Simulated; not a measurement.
SnPbO2: phonons across the zone

These are results of DFT PBE, scalar-relativistic, plane waves, PAW, not measurements. Plane waves to 420 eV; Γ-centred k mesh 6×6×6; fixed occupations. No spin polarisation. Phonons by linear response, acoustic sum rule imposed.

Relaxed structure:
```yaml
crystal:
  lattice:
    - [4.65258, 0.00000, 0.00000]
    - [0.00000, 5.77542, 0.00000]
    - [0.00000, 0.00000, 6.09417]
  atoms:
    - { symbol: Sn, position: [0.75000, 0.77830, 0.78621] }
    - { symbol: Sn, position: [0.25000, 0.22170, 0.78621] }
    - { symbol: Pb, position: [0.25000, 0.73011, 0.22772] }
    - { symbol: Pb, position: [0.75000, 0.26989, 0.22772] }
    - { symbol: O, position: [0.75000, 0.65645, 0.11454] }
    - { symbol: O, position: [0.25000, 0.86151, 0.87153] }
    - { symbol: O, position: [0.25000, 0.34355, 0.11454] }
    - { symbol: O, position: [0.75000, 0.13849, 0.87153] }
```

The structure comes from a generated guess, relaxed at this level; another structure or a mixture of phases may lie lower. Spin–orbit coupling is left out, which matters for heavy elements. The q mesh is coarse, so values between its points are rough. No dispersion correction is applied, so modes and constants that involve weak contacts between layers, chains or molecules come out too soft.

Force constants from linear response on a 2×1×1 q mesh.

**Question.** Is the structure dynamically stable on the q mesh?

**Answer.** No: at q = (0.000, 0.000, 0.000) a mode is imaginary, 133i cm⁻¹.

**Question.** Give the frequencies (cm⁻¹) at the zone-boundary points of high symmetry (interpolated where a point lies off the q mesh).

**Answer.**
```tsv
point	q	frequencies
X	0.500 0.000 0.000	40 40 64 64 81 81 98 98 139 139 141 141 226 226 259 259 319 319 379 379 400 400 459 459
S	0.500 0.500 0.000	14i 14i 38 38 88 88 99 99 137 137 140 140 206 206 242 242 317 317 343 343 443 443 467 467
Y	0.000 0.500 0.000	131i 20 35 36 54 56 67 67 96 101 126 140 159 211 274 280 310 325 339 354 417 433 460 484
Z	0.000 0.000 0.500	133i 20i 13 22 54 58 72 80 80 97 118 147 166 234 277 277 299 300 354 356 372 413 447 523
U	0.500 0.000 0.500	26 26 50 50 76 76 99 99 137 137 141 141 219 219 260 260 319 319 364 364 399 399 470 470
R	0.500 0.500 0.500	33i 33i 24 24 84 84 92 92 139 139 142 142 205 205 243 243 315 315 342 342 444 444 466 466
T	0.000 0.500 0.500	131i 6 35 42 52 62 63 70 91 99 117 136 161 211 260 280 313 324 338 360 431 434 445 478
```

The PBE phonon run behind this took 20 min of wall time on 4 threads of AMD EPYC 7R43 (Zen 3), with a peak memory of 3.8 GiB. Command: `dft run input.yaml --threads 4 --pin off --max-ram 8192MiB --backend cpu --events-out ev --progress --plain --runs-dir out`. The host was shared, and the program was a development build.
